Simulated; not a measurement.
Runs of the program on ZrB. Symmetry: Pmm2, No. 25, orthorhombic system. The conventional cell has a = 3.306 Å, b = 3.355 Å, c = 2.943 Å, α = 90.00°, β = 90.00°, γ = 90.00°. Zr (site symmetry mm2) has 8 B at 2.60 to 2.99 Å and 2 Zr at 2.94 Å as nearest neighbours. B (site symmetry mm2) is surrounded by 8 Zr at 2.60 to 2.99 Å and 2 B at 2.94 Å. The cell was built by a generator and needn't be a form met in nature.

```csv
task,level,potentials or basis,k mesh,cutoff (eV),smearing,phonons,basis error allowed,mesh quality,gap on the mesh (eV),pressure (GPa),largest force (eV/Å)
phonons,PBE,"all-electron LAPW, scalar-relativistic",8 × 8 × 9,201,fermi-dirac 0.05 eV,-,0.002 eV/atom,not flagged,none,-,0.20
elastic constants,PBE,"all-electron LAPW, scalar-relativistic",6 × 6 × 7,201,fermi-dirac 0.05 eV,-,0.002 eV/atom,coarse,none,-19.0,-
phonons,PBEsol,all-electron PAW datasets made for the crystal,8 × 8 × 9,270,fermi-dirac 0.05 eV,method dfpt,-,not flagged,none,-,-
single point,PBE,"all-electron LAPW, scalar-relativistic",5 × 5 × 5,190,fermi-dirac 0.04 eV,-,0.002 eV/atom,coarse,none,-16.4,(a)
```

Alike in all rows: no spin polarisation; cell as given.

Task: Fill in the values left out.

Result: (a) 0.27.

Caveats: some runs use coarse meshes; a metal's response needs a denser mesh (some runs); the k mesh is thin for a metal, which can move the energy by tens of meV per atom (some runs); so large a pressure means that the cell lies far from this level's equilibrium, or that cutoff or potentials fall short (some runs); the cell is more than 3 GPa from zero pressure, which shifts response properties (some runs); the elastic tensor has a negative eigenvalue, so either the cell is unstable as it stands or the mesh is too thin (some runs); the program warned that the printed levels may be off, so bands, gaps and densities of states are rough (some runs).

A k mesh can miss the band edges, and the runs leave out spin-orbit coupling on Zr.

A gap of «none» marks a metal or a gap under the smearing width.

The runs don't all hold the same shells in valence.

Wall-clock times: PBE single point (2 atoms), 5.4 s; PBEsol phonon run, 1.8 min; PBE phonon run, 3.3 min; PBE elastic-constant run (2 atoms), 6.6 min. They ran on one thread of Arm Neoverse V1. Launch command: `dft run input.yaml --threads 1 --pin off --max-ram 3072MiB --backend cpu --events-out ev --progress --plain --runs-dir out`. This isn't a like-for-like benchmark. The hosts were shared with other jobs. The program was a development build.
